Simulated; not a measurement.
# Mg3ZnO4: the cost of one run

Program: an electronic-structure code. Level of theory: DFT PBE, scalar-relativistic, plane waves, PAW, unless a step names another level. These are calculated values, not measurements.

11 further runs of the same task are left out: 11 set aside as unsound or not needed.

## 1. The formula and the candidates

Pauling electronegativities: Mg 1.31, Zn 1.65, O 3.44 (spread 2.13). The formula balances with common oxidation states: Zn +2, Mg +2, O -2. Tabulated atomic sizes suggest about 12 Å³/atom. 23 candidates were drawn, by swapping species into database cells of other compounds, at random by space group and Wyckoff sites, or by hand, as the table says:

```tsv
name	made from	space group no.	Wyckoff sites	atoms (primitive cell)	V (Å³/atom)
c01	random	139	Mg 4c, 2b; Zn 2a; O 8h	8	14.4
c02	random	191	Mg 3g; Zn 1b; O 2d, 2c	8	13.1
c03	built by hand: Famatinite-type ordered zincblende	121	Mg 2b, 4d; Zn 2a; O 8i	8	12.1
c04	random	221	Mg 3d; Zn 1a; O 3c, 1b	8	13.8
c05	random	166	Mg 9e; Zn 3b; O 9d, 3a	8	12.9
c06	database cell of MnB4Mo3	6	Mg 1b, 1a, 1a; Zn 1b; O 1b, 1b, 1a, 1a	8	10.5
c07	database cell of SnTe4Pb3	123	Mg 2h, 1b; Zn 1a; O 2g, 1c, 1d	8	13.5
c08	database cell of KCu4Se3	123	Mg 1c, 2g; Zn 1d; O 4i	8	11.6
c09	database cell of TaCu3Te4	215	Mg 3d; Zn 1a; O 4e	8	13.9
c10	random	123	Mg 1c, 1d, 1b; Zn 1a; O 2e, 2g	8	15.7
c11	built by hand: Cu3Au-type (L1_2) cation-ordered rocksalt	221	Mg 3c; Zn 1a; O 3d, 1b	8	10.9
c12	database cell of MnNi3O4	65	Mg 4f, 2a; Zn 2b; O 4i, 4h	8	12.7
c13	database cell of SrCa3Si4	25	Mg 1a, 1c, 1d; Zn 1b; O 1b, 1a, 1c, 1d	8	15.5
c14	built by hand: (111)-layered rocksalt superlattice	166	Mg 6c, 3b; Zn 3a; O 6c, 6c	8	10.9
c15	random	191	Mg 3g; Zn 1a; O 1b, 3f	8	13.4
c16	random	216	Mg 4a, 4d, 4b; Zn 4c; O 16e	8	13.6
c17	built by hand: (001)-layered rocksalt superlattice	123	Mg 1b, 2h; Zn 1a; O 2g, 1c, 1d	8	10.9
c18	database cell of BaCu3O4	65	Mg 2b, 4i; Zn 2d; O 8p	8	13.8
c19	random	229	Mg 6b; Zn 2a; O 8c	8	14.6
c20	built by hand: Al3Ti-type (D0_22) cation-ordered rocksalt	139	Mg 2b, 4d; Zn 2a; O 4e, 4c	8	10.9
c21	database cell of AlCr3B4	47	Mg 2q, 1e; Zn 1h; O 2t, 2s	8	11.0
c22	built by hand: Enargite-type ordered wurtzite	31	Mg 4b, 2a; Zn 2a; O 4b, 2a, 2a	16	12.0
c23	database cell of Sr4GaSn3	25	Mg 1b, 1d, 1c; Zn 1a; O 1a, 1b, 1d, 1c	8	15.8
```

## 2. Screening run of c04

input.yaml

```yaml
crystal:
  lattice:
    - [4.79593102, 0.0, 0.0]
    - [0.0, 4.79593102, 0.0]
    - [0.0, 0.0, 4.79593102]
  atoms:
    - { symbol: Mg, position: [0.5, 0.0, 0.0] }
    - { symbol: Mg, position: [0.0, 0.5, 0.0] }
    - { symbol: Mg, position: [0.0, 0.0, 0.5] }
    - { symbol: Zn, position: [0.0, 0.0, 0.0] }
    - { symbol: O, position: [0.0, 0.5, 0.5] }
    - { symbol: O, position: [0.5, 0.0, 0.5] }
    - { symbol: O, position: [0.5, 0.5, 0.0] }
    - { symbol: O, position: [0.5, 0.5, 0.5] }
basis:
  ecutwfc: 420
kpoints:
  mp_grid: { grid: [3, 3, 3] }
hamiltonian:
  xc: pbe
scf:
  occupations: { method: gaussian, width: 0.15 }
  lower_state_search: "off"
output:
  forces: true
  stress: true
  eigenvalues: true
relax:
  adjacent_minimum: "off"
  f_tol: 0.08
  max_steps: 16
  cell: { stress_tol: 0.8 }
```

The run is started by

```
$ dft run input.yaml --threads 1 --pin off --max-ram 2560MiB --backend cpu --events-out ev --progress --plain --runs-dir out
```

What time and memory should one allow on 1 thread of Intel Xeon at 2.70GHz, shared host?

About 8.1 s, with a peak of 0.38 GiB.
